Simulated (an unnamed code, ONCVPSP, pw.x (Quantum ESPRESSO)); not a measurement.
## What a changed setting does to a pw.x run (fcc O)

Potential: optimised norm-conserving Vanderbilt (ONCV), ONCVPSP 4.0.1.1 (patched build), PBE; core [He], reference 2s2 2p4; waves: 2s: rc 0.65 bohr, ncon 3, nbas 6, qcut 10.2 1/bohr, local; 2p: rc 1.40 bohr, ncon 5, nbas 8, qcut 9.1 1/bohr, 2 projectors, debl 2.4 Ha; local part: the s channel; core correction: Teter function fitted to the true core (icmod 2), fcfact 0.65.

The reference run (k-mesh 18³, cutoffs 130/520 Ry, Fermi–Dirac 0.01 Ry, mixing_beta 0.4, conv_thr 1e-9, no spin) gives 0.32 GPa at 8.041 Å³/atom, where all-electron LAPW gives 0.14 GPa. This run, with its own iteration cap, changes ecutwfc (ecutrho with it) to 8, a wrong or extreme entry chosen on purpose.

```
&control
  calculation='scf', prefix='x', pseudo_dir='./', outdir='./tmp', tstress=.true., disk_io='none'
/
&system
  ibrav=0, nat=1, ntyp=1, ecutwfc=8, ecutrho=32, nbnd=10,
  occupations='smearing', smearing='fd', degauss=0.01
/
&electrons
  conv_thr=1e-09, mixing_beta=0.4, electron_maxstep=70
/
ATOMIC_SPECIES
O 1.0 O.UPF
CELL_PARAMETERS angstrom
  0.00000000 1.59010824 1.59010824
  1.59010824 0.00000000 1.59010824
  1.59010824 1.59010824 0.00000000
ATOMIC_POSITIONS crystal
O 0.0000 0.0000 0.0000
K_POINTS automatic
18 18 18 0 0 0
```

```bash
pw.x < O.scf.in > O.scf.out
```

**Question.** How does the run end?

**Answer.** It stops with "cdiaghg: S matrix not positive definite". For a norm-conserving file S is the identity; the message here most likely means that the Davidson subspace became linearly dependent in so small a basis.

```
Message from routine setup:
     using ibrav=0 with symmetry is DISCOURAGED, use correct ibrav instead
     lattice parameter (alat)  =       4.2495  a.u.
     unit-cell volume          =      54.2634 (a.u.)^3
     number of electrons       =         6.00
     number of Kohn-Sham states=           10
     kinetic-energy cutoff     =       8.0000  Ry
     charge density cutoff     =      32.0000  Ry
     scf convergence threshold =      1.0E-09
     Exchange-correlation= PBE
     number of k points=   195  Fermi-Dirac smearing, width (Ry)=  0.0100
     iteration #  1     ecut=     8.00 Ry     beta= 0.40
     Error in routine cdiaghg (36):
     S matrix not positive definite
```

The run took about 0.8 s on one core of a shared host (AMD EPYC 7R43 64-Core Processor, 256 threads, 1004 GiB, load 66).

Quantum ESPRESSO was version 7.5.
